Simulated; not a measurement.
All numbers below come from an electronic-structure code, DFT PBE, scalar-relativistic, plane waves, PAW. Settings: cutoff 420 eV, Γ-centred meshes spaced at most about 0.3 Å⁻¹, and about 0.25 Å⁻¹ or finer for metals (2π included), Gaussian smearing. No spin polarisation.

Temperature and zero-point effects are left out.

Question: Order these relaxed structures of SrB3Pd2 by energy, lowest first, with the energy over the lowest of them.
1.

```xyz
6
Lattice="4.1782 0.0000 0.0000 0.0000 5.4387 0.0000 -1.0306 0.0000 4.8831" Properties=species:S:1:pos:R:3 pbc="T T T"
Sr    0.0000    2.7194    0.0000
B     0.0000    0.0000    0.0000
B     3.1396    0.0000    3.1848
B     0.0081    0.0000    1.6983
Pd    2.1223    0.0000    1.2720
Pd    1.0254    0.0000    3.6110
```

2.

```xyz
6
Lattice="4.8531 0.0000 0.0000 0.0000 3.0451 0.0000 -1.0881 0.0000 5.4299" Properties=species:S:1:pos:R:3 pbc="T T T"
Sr   -0.2711    1.5226    4.0627
B     3.1933    1.5226    0.3082
B     2.1900    0.0000    0.8019
B     2.1507    0.0000    4.8843
Pd    2.1853    1.5226    2.3627
Pd   -0.0357    0.0000    1.1551
```

3.

```xyz
6
Lattice="2.8368 -3.7768 0.0000 2.8368 3.7768 0.0000 -1.2323 0.0000 4.0555" Properties=species:S:1:pos:R:3 pbc="T T T"
Sr    2.3880    0.0000    2.9117
B     2.3742    2.9156    2.7873
B     2.3742   -2.9156    2.7873
B     4.8964    0.0000    1.4209
Pd    3.4778   -2.2947    0.8083
Pd    3.4778    2.2947    0.8083
```

4.

```xyz
6
Lattice="3.0957 -2.6926 0.0000 3.0957 2.6926 0.0000 -2.3436 0.0000 5.3529" Properties=species:S:1:pos:R:3 pbc="T T T"
Sr    1.9239    0.0000    2.6765
B    -1.1718    0.0000    2.6765
B     3.0957    0.8688    0.0000
B     3.0957   -0.8688    0.0000
Pd    5.0257    0.0000    0.7235
Pd   -1.1779    0.0000    4.6295
```

Answer: 2 (0 meV/atom), 1 (23 meV/atom), 3 (98 meV/atom), 4 (111 meV/atom). Forms: cell 2 Pm; cell 1 P2/m; cell 3 Cm; cell 4 C2/m. Counting B atoms around Pd and Sr (those within 1.25 times the shortest such distance or 1.15 times the sum of covalent radii; a plus sign parts nearer from farther groups; a slash parts the counts of unlike sites): cell 2 has Sr 8, Pd 3/4+1; cell 1 has Sr 2+4, Pd 3+2; cell 3 has Sr 8+1, Pd 3; cell 4 has Sr 2+6, Pd 1+4. Cell 2 holds B–B chains (shortest 1.71 Å); cell 1 holds B–B chains (shortest 1.70 Å); cell 3 holds B–B units of three or more atoms (shortest 1.65 Å); cell 4 holds B–B pairs (shortest 1.74 Å). All come from invented guesses. The lowest form computed isn't among them: it has space group Pmma (No. 51), 12.6 Å³/atom and lies 33 meV/atom below the best shown.

The k mesh leaves some 4 meV/atom of noise in the energy of each metallic cell. Cells relaxed within their symmetry can be saddle points. Some candidate types were left out of the draw beforehand, so a known form may be missing.
